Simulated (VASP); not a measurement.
# SnSe₂: convergence, self-consistent run

SnSe₂, P3m1 (no. 156), 3 atoms in the cell. R2SCAN; PAW potentials Sn_d, Se (PBE set). VASP 6.6.1. The cell is changed on purpose: last atom moved by 0.08 Å along z, cell strained by -1.0% along z.

Wanted: energy within 10 meV/atom; forces within 0.05 eV/Å.

What the run is for: forces.

Caution: the series after EDIFF ran at its loose choice, so their scatter is partly unfinished convergence.

POSCAR:
```
SnSe2
1.0
    3.8110000000      0.0000000000      0.0000000000
   -1.9055000000      3.3004228138      0.0000000000
    0.0000000000      0.0000000000      6.0746400000
Sn Se
1 2
Direct
    0.0000000000      0.0000000000      0.0000000000
    0.6666666700      0.3333333300      0.7510000000
    0.3333333300      0.6666666700      0.2620378100
```

The series start from Plane-wave cutoff (eV): 310; k-point mesh: 7 × 7 × 4; Precision mode (PREC): Accurate; Electronic threshold (eV): 1e-6; Bands in all (NBANDS): 24; Aspherical gradient terms in the spheres (LASPH): yes; Electronic algorithm: ALGO=Normal; Kinetic-energy density mixed (LMIXTAU): LMIXTAU=True; Use of symmetry (ISYM): defaults. Each series keeps the choices made before it, and each single choice may use up half of a tolerance.

## Plane-wave cutoff (eV)

| Plane-wave cutoff (eV) | Energy less reference (meV/atom) | Forces, largest deviation (eV/Å) | SCF iterations | Time (s) |
|---|---|---|---|---|
| 190 | 94 | 0.034 | 21 | 46 |
| 240 | 6 | 0.004 | 21 | 53 |
| 280 | 4 | 0.000 | 24 | 97 |
| 310 | 4 | 0.000 | 24 | 100 |
| 360 | 3 | 0.001 | 21 | 96 |
| 420 | 2 | 0.001 | 20 | 128 |
| 500 | 1 | 0.000 | 20 | 147 |
| 620 (reference) | 0 | 0.000 | 20 | 193 |

Chosen: 280, the loosest value from which every tighter one stays within half of the tolerance.

## k-point mesh

| k-point mesh | Energy less reference (meV/atom) | Forces, largest deviation (eV/Å) | SCF iterations | Time (s) |
|---|---|---|---|---|
| 2 × 2 × 2 | 543 | 0.226 | 24 | 27 |
| 3 × 3 × 2 | 122 | 0.081 | 21 | 31 |
| 4 × 4 × 2 | 28 | 0.043 | 23 | 39 |
| 4 × 4 × 3 | 34 | 0.086 | 24 | 42 |
| 6 × 6 × 3 | 5 | 0.034 | 17 | 46 |
| 7 × 7 × 4 | 1 | 0.004 | 24 | 97 |
| 8 × 8 × 5 | 0 | 0.002 | 17 | 95 |
| 11 × 11 × 6 | 0 | 0.000 | 17 | 196 |
| 13 × 13 × 7 (reference) | 0 | 0.000 | 24 | 399 |

Chosen: 7 × 7 × 4.

## Precision mode (PREC)

| Precision mode (PREC) | Energy less reference (meV/atom) | Forces, largest deviation (eV/Å) | SCF iterations | Time (s) |
|---|---|---|---|---|
| SingleN | -22 | 0.007 | 24 | 42 |
| Normal | 0 | 0.002 | 17 | 32 |
| Accurate (reference) | 0 | 0.000 | 24 | 97 |

Chosen: Normal.

## Electronic threshold (eV)

| Electronic threshold (eV) | Energy less reference (meV/atom) | Forces, largest deviation (eV/Å) | SCF iterations | Time (s) |
|---|---|---|---|---|
| 0.001 | 0 | 0.001 | 13 | 24 |
| 0.0001 | 0 | 0.001 | 16 | 30 |
| 1e-5 | 0 | 0.000 | 17 | 31 |
| 1e-6 | 0 | 0.000 | 17 | 32 |
| 1e-7 (reference) | 0 | 0.000 | 27 | 52 |

Chosen: 0.001.

## Bands in all (NBANDS)

| Bands in all (NBANDS) | Energy less reference (meV/atom) | Forces, largest deviation (eV/Å) | SCF iterations | Time (s) |
|---|---|---|---|---|
| 14 | 0 | 0.005 | 13 | 20 |
| 15 | 0 | 0.012 | 12 | 22 |
| 17 | 0 | 0.004 | 13 | 26 |
| 19 | 0 | 0.003 | 13 | 26 |
| 24 | 0 | 0.003 | 13 | 24 |
| 35 (reference) | 0 | 0.000 | 13 | 36 |

Chosen: 14.

## Aspherical gradient terms in the spheres (LASPH)

| Aspherical gradient terms in the spheres (LASPH) | Energy less reference (meV/atom) | Forces, largest deviation (eV/Å) | SCF iterations | Time (s) |
|---|---|---|---|---|
| yes | 0 | 0.000 | 13 | 20 |
| no | -3 | 0.007 | 13 | 12 |

Chosen: no, the fastest of those that stay within half of the tolerance.

## Electronic algorithm

| Electronic algorithm | Energy less reference (meV/atom) | Forces, largest deviation (eV/Å) | SCF iterations | Time (s) |
|---|---|---|---|---|
| ALGO=Normal | 0 | 0.000 | 13 | 12 |
| ALGO=Fast | 0 | 0.045 | 13 | 15 |
| ALGO=VeryFast | 27 | 0.114 | 20 | 23 |
| ALGO=All ISEARCH=1 | 0 | 0.017 | 12 | 13 |
| ALGO=All ISEARCH=0 | 0 | 0.017 | 12 | 13 |
| ALGO=Damped TIME=0.4 | 0 | 0.003 | 22 | 18 |
| ALGO=Damped TIME=0.1 | 1 | 0.005 | 37 | 29 |

Chosen: ALGO=Normal; no other choice that stays within half of the tolerance saves 30 % of the time.

All of these runs have EDIFF = 0.001, as chosen above, so part of the differences may be unfinished self-consistency or another electronic state.

## Kinetic-energy density mixed (LMIXTAU)

| Kinetic-energy density mixed (LMIXTAU) | Energy less reference (meV/atom) | Forces, largest deviation (eV/Å) | SCF iterations | Time (s) |
|---|---|---|---|---|
| LMIXTAU=True | 0 | 0.000 | 13 | 12 |
| LMIXTAU=False | 0 | 0.007 | 9 | 8.7 |

Chosen: LMIXTAU=True.

## Use of symmetry (ISYM)

| Use of symmetry (ISYM) | Energy less reference (meV/atom) | Forces, largest deviation (eV/Å) | SCF iterations | Time (s) |
|---|---|---|---|---|
| defaults | 0 | 0.000 | 13 | 12 |
| ISYM=1 | 0 | 0.000 | 13 | 12 |
| ISYM=0 | 0 | 0.000 | 13 | 36 |
| ISYM=-1 | 0 | 0.000 | 13 | 73 |

Chosen: defaults.

## All choices together

| Input | Energy less reference (meV/atom) | Forces, largest deviation (eV/Å) | Time (s) |
|---|---|---|---|
| the program's defaults (naive) | 34 | 0.097 | 3.4 |
| chosen settings | 3 | 0.010 | 12 |
| reference settings throughout | 0 | 0.000 | 1371 |

The tolerance is met.

Values of the reference run: Forces: 0, 0, 0.6461, 0, 0, -0.5659, 0, 0, -0.0802 eV/Å.

## The input

INCAR:
```
SYSTEM = SnSe2
METAGGA = R2SCAN ; ISMEAR = 0
SIGMA = 0.03 ; LWAVE = .False.
LCHARG = .False. ; ISIF = 2
PREC = Normal ; LASPH = .False.
LREAL = .False. ; ALGO = Normal
EDIFF = 0.001 ; NELM = 120
GGA_COMPAT = .False. ; ENCUT = 280
EFERMI = MIDGAP ; LMIXTAU = .True.
NBANDS = 14
```

KPOINTS:
```
Automatic mesh
0
Gamma
  7 7 4
  0 0 0
```

Commands:
```
cat potpaw_PBE.64/Sn_d/POTCAR potpaw_PBE.64/Se/POTCAR > POTCAR
mpirun -np 1 vasp_std > vasp.out
```

The chosen input took VASP 6.6.1 12 s on 1 core (AMD EPYC 9R45 (Zen 5)), a shared host.
